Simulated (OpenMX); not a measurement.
Runs of OpenMX 3.8.5 on GaF. The structure is tetragonal, space group P4/mmm (No. 123). The conventional cell has a = 2.849 Å, b = 2.849 Å, c = 3.863 Å, α = 90.00°, β = 90.00°, γ = 90.00°. Around Ga (site symmetry 4/mmm) lie 8 F at 2.79 Å and 4 Ga at 2.85 Å. F (site symmetry 4/mmm) is surrounded by 8 Ga at 2.79 Å and 4 F at 2.85 Å. The cell was built by a generator and needn't be a form met in nature.

| cell | pressure (GPa) |
| --- | --- |
| P4/mmm, 15.67 Å³/atom | -1.4 |
| P4/mmm, 14.37 Å³/atom | 3.0 |
| P4/mmm, 17.63 Å³/atom | -5.0 |
| P4/mmm, 16.33 Å³/atom | -3.0 |
| P4/mmm, 16.98 Å³/atom | (b) |
| P4/mmm, 15.02 Å³/atom | (a) |

Alike in all rows: task band structure; level PBE; potentials or basis OpenMX 2013 PBE set, Ga7.0-s3p2d2, F6.0-s2p2d1, grid cutoff 500 Ry; no spin polarisation; k mesh 7 × 7 × 5; smearing fermi-dirac 0.05 eV.

Problem. Fill in the values left out.

Solution. (a) 0.5; (b) -4.0.

Caveats: the basis has few d functions beyond the semicore shells, which can make volumes several per cent too large; the basis of atomic orbitals isn't converged, which shifts pressures, moduli and gaps.

Timing: 6 timed runs behind this (PBE band structure; inputs of 2 atoms) took 64 to 71 s of wall time each (median 70 s), on one thread of Arm Neoverse V1. Launch command: `openmx GaF.dat -nt 1 > GaF.std`. The hosts were shared, so the times are rough.
